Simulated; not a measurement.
A run of the program is set up as follows.

input.yaml

```yaml
crystal:
  lattice:
    - [0.0, 2.67934, 2.67934]
    - [2.67934, 0.0, 2.67934]
    - [2.67934, 2.67934, 0.0]
  atoms:
    - { symbol: Nb, position: [0.0, 0.0, 0.0] }
    - { symbol: W, position: [0.5, 0.5, 0.5] }
hamiltonian:
  xc: pbe0
  pseudopotentials: { kind: paw }
kpoints:
  mp_grid: { grid: [5, 5, 5] }
scf:
  occupations: { method: fermi_dirac, width: 0.05 }
output:
  forces: true
  stress: true
  eigenvalues: true
```

Potentials or basis: built-in PAW.

The run is started by

```bash
$ dft run input.yaml --threads 2 --pin off --max-ram 5632MiB --backend cpu --events-out ev --progress --plain --runs-dir out
```

**Question.** What does it give for the band gap on the k mesh?

**Answer.** None (metal or under the smearing width).

**Question.** Predict the pressure.

**Answer.** -5.0 GPa.

Caveat: the k mesh is coarse (spacing up to 0.41 Å⁻¹), so the values aren't converged, least of all with exact exchange; the PAW data sets come from PBE, with cores solved anew for the run's functional, which leaves a small shift of forces and pressure; the thresholds are loose for stress. The run has no spin-orbit coupling, so splittings on W are missing.

The PBE0 single point behind this (2 atoms in its input) needed 15 s of wall time on 2 threads of Arm Neoverse V1, with a peak memory of 0.86 GiB. The host was shared with other jobs. The program was a development build.
